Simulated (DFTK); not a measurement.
Hf in DFTK: the effect of target pressure

Crystal: Hf.

```
Hf
1.0
     2.91381    0.00000    0.00000
     0.00000    2.91381    0.00000
     0.00000    0.00000    2.91381
Hf
1
Direct
  0.50000 0.50000 0.50000
```

The cell was built by a generator and needn't be a form met in nature.

Alike in all runs:

| Quantity | Value |
| --- | --- |
| Program | DFTK 0.8.2 |
| Task | relaxation of cell and atoms |
| Functional | PBE |
| Potentials or basis | dojo.nc.sr.pbe.v0_4_1.standard.upf (PBE) |
| Cutoff | 898 eV |
| k mesh | 6 × 6 × 6 |
| Occupations | fermi-dirac, width 0.05 eV |
| Spin | no spin polarisation |

Each run relaxes the cell or the atoms first.

```csv
target pressure,relaxed volume (Å³/atom)
0 GPa,25.09
5 GPa,?
10 GPa,21.95
20 GPa,20.32
30 GPa,19.16
```

Q: What does the run with target pressure 5 GPa give?

A: Relaxed volume 23.35 Å³/atom.

Worked out: In Murnaghan's law V^(-B') rises as a straight line in P. The other rows fit best with B' = 4.9, V0 = 25.08 Å³/atom and B0 = 54 GPa, which gives 23.23 Å³/atom at 5 GPa, against the run's 23.35.

Caveats: the volume moved by over 15 % (some runs).

Run times: 5 timed runs behind this (PBE cell relaxation) needed 65 s to 1.8 min of wall time each (median 94 s), on one thread of Intel Xeon 6975P-C (Granite Rapids). Launch command: `julia --threads=1 run.jl`. The hosts were shared, so the times are rough.
